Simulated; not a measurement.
# Al, before and after

Recipe of this trial structure of Al: one element on all sites of the ErRh5 type (P6/mmm, No. 191). Its size is a rough estimate.

start.xyz

```xyz
6
Lattice="5.1526 0.0000 0.0000 -2.5763 4.4623 0.0000 0.0000 0.0000 4.3210" Properties=species:S:1:pos:R:3 pbc="T T T"
Al    0.0000    0.0000    0.0000
Al    0.0000    2.9749    0.0000
Al    2.5763    1.4874    0.0000
Al    2.5763    0.0000    2.1605
Al    1.2881    2.2311    2.1605
Al   -1.2881    2.2311    2.1605
```

The calculation used an electronic-structure code, DFT PBE, scalar-relativistic, plane waves, PAW. Cutoff 420 eV, Gaussian smearing, Γ-centred meshes. Cell and atoms relax first on a coarse mesh and then on a finer one. In between, the cell is made exact in the group found at 0.06 Å. In metals the finer mesh still leaves noise of several meV/atom or more. The steps can't lower the symmetry of their start. No spin polarisation.

end.xyz

```xyz
6
Lattice="5.3244 0.0000 0.0000 -2.6622 4.6111 0.0000 0.0000 0.0000 4.5621" Properties=species:S:1:pos:R:3 pbc="T T T"
Al    0.0000    0.0000    0.0000
Al    0.0000    3.0741    0.0000
Al    2.6622    1.5370    0.0000
Al    2.6622    0.0000    2.2811
Al    1.3311    2.3055    2.2811
Al   -1.3311    2.3055    2.2811
```

The symmetry stays P6/mmm (No. 191). The volume per atom grows by 12.7 %, from 16.6 to 18.7 Å³. The shortest distance goes from 2.58 Å (Al–Al) to 2.66 Å (Al–Al).

| Item | Value |
| --- | --- |
| Volume per atom | 18.67 Å³ |
| Density | 2.40 g/cm³ |
| Energy over the standard state | +0.23 eV/atom |
| Gap on the 12×12×8 mesh of the 6-atom cell | 0 eV (a metal) |

Energies count from the standard state of Al at the same level. It lies above the standard state, so it could only be metastable.

The last run used Gaussian smearing of 0.10 eV. A structure relaxed within its symmetry needn't be a true minimum. In all, the 3 runs took 50 s on 1 thread of Arm Neoverse V1, on a shared host. Another cell of Al relaxed alike, in Fm-3m, lies 232 meV/atom lower, so this cell isn't the stable form at this level.
